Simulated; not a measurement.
Input and command of a calculation (plane waves; scalar-relativistic PAW potentials unless the input names others):

```yaml
crystal:
  lattice:
    - [4.1482629, 0.0, 0.0]
    - [0.0, 4.1482629, 0.0]
    - [0.0, 0.0, 8.5548175248]
  atoms:
    - { symbol: Ca, position: [0.0, 0.5, 0.3450322591] }
    - { symbol: Ca, position: [0.5, 0.0, 0.6549677409] }
    - { symbol: Sc, position: [0.0, 0.5, 0.7803635717] }
    - { symbol: Sc, position: [0.5, 0.0, 0.2196364283] }
    - { symbol: Mo, position: [0.0, 0.0, 0.0] }
    - { symbol: Mo, position: [0.5, 0.5, 0.0] }
basis:
  ecutwfc: 420
kpoints:
  mp_grid: { grid: [10, 10, 6] }
hamiltonian:
  xc: pbe
  hubbard: { sites: [{ species: Sc, l: d, u_eff: 40.0 }] }
scf:
  occupations: { method: gaussian, width: 0.1 }
  max_iter: 80
output:
  forces: true
  eigenvalues: true
  stress: true
```

```bash
dft run input.yaml --threads 1 --pin off --max-ram 2560MiB --backend cpu --events-out ev --progress --plain --runs-dir out
```

Abridged log:
```
Basis set: ecut = 420 eV, 2837 PW (Γ), exchange–correlation on 60×60×120 points (8 copies of the dense FFT grid, shifted against one another)
Bands: 42, of which v1, the nominal top of the filled ones, is band 35 counted from 1 (34 counted from 0)
Symmetry: 16 space group operations
k-points: 84 of 600
SCF iter   1: F=—  HF=-17816.995823 eV  |F-HF|=—  |Δ(HF+E_count)|=         —  Δρ=2.39e-1  dr2=5.47e2  ethr=3.10e-3  ⟨swp⟩=15.1  Hψ=23699  notcnv=0
SCF iter   2: F=—  HF=-17800.956609 eV  |F-HF|=—  |Δ(HF+E_count)|=    1.60e1  Δρ=1.08e-1  dr2=6.01e1  ethr=3.10e-3  ⟨swp⟩=11.5  Hψ=18487  notcnv=0  defer=59
SCF iter   3: F=—  HF=-17795.938036 eV  |F-HF|=—  |Δ(HF+E_count)|=    5.02e0  Δρ=3.60e-2  dr2=2.89e0  ethr=3.10e-3  ⟨swp⟩=6.3  Hψ=10197  notcnv=0  defer=90
SCF iter   4: F=—  HF=-17795.367623 eV  |F-HF|=—  |Δ(HF+E_count)|=   5.70e-1  Δρ=1.53e-2  dr2=6.43e-1  ethr=3.10e-3  ⟨swp⟩=4.1  Hψ=7049  notcnv=0  defer=99
SCF iter   5: F=—  HF=-17795.228174 eV  |F-HF|=—  |Δ(HF+E_count)|=   1.39e-1  Δρ=6.87e-3  dr2=2.87e-1  ethr=9.18e-4  ⟨swp⟩=4.1  Hψ=7357  notcnv=0  defer=97
SCF iter   6: F=—  HF=-17795.192596 eV  |F-HF|=—  |Δ(HF+E_count)|=   3.56e-2  Δρ=2.48e-3  dr2=7.63e-2  ethr=4.11e-4  ⟨swp⟩=3.2  Hψ=5059  notcnv=0  defer=94
SCF iter   7: F=—  HF=-17795.186160 eV  |F-HF|=—  |Δ(HF+E_count)|=   6.44e-3  Δρ=1.55e-3  dr2=2.98e-2  ethr=1.09e-4  ⟨swp⟩=2.1  Hψ=4494  notcnv=0  defer=90
SCF iter   8: F=—  HF=-17795.183439 eV  |F-HF|=—  |Δ(HF+E_count)|=   2.72e-3  Δρ=7.23e-4  dr2=4.93e-3  ethr=4.26e-5  ⟨swp⟩=2.6  Hψ=4510  notcnv=0  defer=90
SCF iter   9: F=—  HF=-17795.182614 eV  |F-HF|=—  |Δ(HF+E_count)|=   8.25e-4  Δρ=2.14e-4  dr2=4.49e-4  ethr=7.05e-6  ⟨swp⟩=2.7  Hψ=5452  notcnv=0  defer=89
SCF iter  10: F=—  HF=-17795.182555 eV  |F-HF|=—  |Δ(HF+E_count)|=   5.87e-5  Δρ=5.18e-5  dr2=9.22e-6  ethr=6.41e-7  ⟨swp⟩=3.1  Hψ=5780  notcnv=0  defer=89
SCF iter  11: F=—  HF=-17795.182551 eV  |F-HF|=—  |Δ(HF+E_count)|=   4.53e-6  Δρ=2.75e-5  dr2=3.71e-6  ethr=1.32e-8  ⟨swp⟩=3.1  Hψ=6686  notcnv=0  defer=90
SCF iter  12: F=-17795.182550 eV  HF=-17795.182550 eV  |F-HF|=2.85e-8  |Δ(HF+E_count)|=   4.51e-7  Δρ=6.23e-6  dr2=5.88e-8  ethr=1.43e-10  ⟨swp⟩=17.5  Hψ=25857  notcnv=0
SCF 1 converged in 12 iterations: F = -17795.182550 eV  dr2 = 5.88e-8
SCF converged after 12 iterations
Free energy (F): -17795.182550 eV
Harris-Foulkes:  -17795.182550 eV  (|F-HF|=2.85e-8)
Internal energy: -17795.169894 eV  (E = F + TS)
E sigma→0 (E₀):  -17795.176222 eV
Entropy (-TS):   -0.012656 eV (-2.109 meV/atom)
Fermi energy:    11.747922 eV
--- Forces (eV/Å), atoms counted from 1 ---
  atom   1  Ca     0.00000000     0.00000000     0.93174463
  atom   2  Ca     0.00000000     0.00000000    -0.93174463
  atom   3  Sc     0.00000000     0.00000000    -4.43732515
  atom   4  Sc     0.00000000     0.00000000     4.43732515
  atom   5  Mo     0.00000000     0.00000000     0.00000000
  atom   6  Mo     0.00000000     0.00000000     0.00000000
--- Stress (GPa, compression-positive) ---
       26.969234       0.000000       0.000000
        0.000000      26.969234       0.000000
        0.000000       0.000000      30.799739
  P = ⅓ Tr σ = 28.2461 GPa (282.461 kbar)
Occupation matrices written to <dir>
```

**Question.** Find the fault.

**Answer.** The fault is an enormous or negative U (hamiltonian.hubbard: not typed → {"sites": [{"species": "Sc", "l": "d", "u_eff": 40.0}]}, the first being the value of the sound run). Setting it back cures it. The run converged all the same, with an energy at zero smearing 3.2 eV/atom above the reference's (the Hamiltonian itself differs), pressure 28.25 GPa, largest force 4.437 eV/Å, no gap on the mesh, so convergence alone doesn't show that an input is right. A reference run on usual settings, whose relaxation ended at this geometry, converged, and the end of its own relaxation has pressure -0.03 GPa, largest force 0.004 eV/Å, no gap on the mesh.

It took 71 s on 1 thread of Arm Neoverse V2, on a shared host, peak memory 0.99 GiB.